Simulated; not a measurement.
## Structure relaxation of ClF

Level of theory: DFT PBE, scalar-relativistic, plane waves, PAW. Cutoff 420 eV, Γ-centred k mesh, Gaussian smearing, collinear spin, first started from parallel moments.

ClF was placed on the sites of a reported ScTe cell (P6_3/mmc, No. 194), with Cl in place of Sc, F in place of Te, at a guessed volume.

```
Cl F
1.0
     3.73844    0.00000    0.00000
    -1.86922    3.23759    0.00000
     0.00000    0.00000   12.41190
Cl F
4 4
Direct
  0.33333 0.66667 0.61830
  0.66667 0.33333 0.11830
  0.33333 0.66667 0.88170
  0.66667 0.33333 0.38170
  0.33333 0.66667 0.25000
  0.66667 0.33333 0.75000
  0.00000 0.00000 0.00000
  0.00000 0.00000 0.50000
```

Cell and atoms relax at zero pressure; the relaxation can't lower the symmetry of the start.

The zero of energy is the elements' standard structures at the same level (Cl₂, F₂ as molecules); no fitted shifts are applied.

Question: Describe the relaxed structure.

Answer: It keeps P6_3/mmc (No. 194). Conventional cell: a = 3.894 Å, c = 10.992 Å. Cl has 6 F at 2.63–2.64 Å and 1 Cl at 2.78 Å; F on Wyckoff site c (2 atoms of the primitive cell) is coordinated by 6 Cl at 2.64 Å; F on Wyckoff site a (2 atoms of the primitive cell) is coordinated by 6 Cl at 2.63 Å.

```
Cl F
1.0
     3.89397    0.00000    0.00000
    -1.94699    3.37228    0.00000
     0.00000    0.00000   10.99217
Cl F
4 4
Direct
  0.33333 0.66667 0.62334
  0.66667 0.33333 0.12334
  0.33333 0.66667 0.87666
  0.66667 0.33333 0.37666
  0.33333 0.66667 0.25000
  0.66667 0.33333 0.75000
  0.00000 0.00000 0.00000
  0.00000 0.00000 0.50000
```

Question: What are its volume, energy, gap and moment?

Answer: The volume per atom is 18.04 Å³, the density is 2.51 g/cm³ and the energy over the elements is 0.47 eV/atom. The gap on the 12×12×4 mesh is 0 eV (a metal), the net moment per atom is 1.00 μB and the largest site moment is 1.16 μB.

The final run used a 12×12×4 mesh on its 8-atom cell and 0.10 eV smearing. For metals, differences of a few meV/atom aren't resolved. A structure relaxed within its symmetry needn't be a true minimum.

Cost: 2 runs of about 14 core-minutes in all, on Arm Neoverse V1 (shared hosts).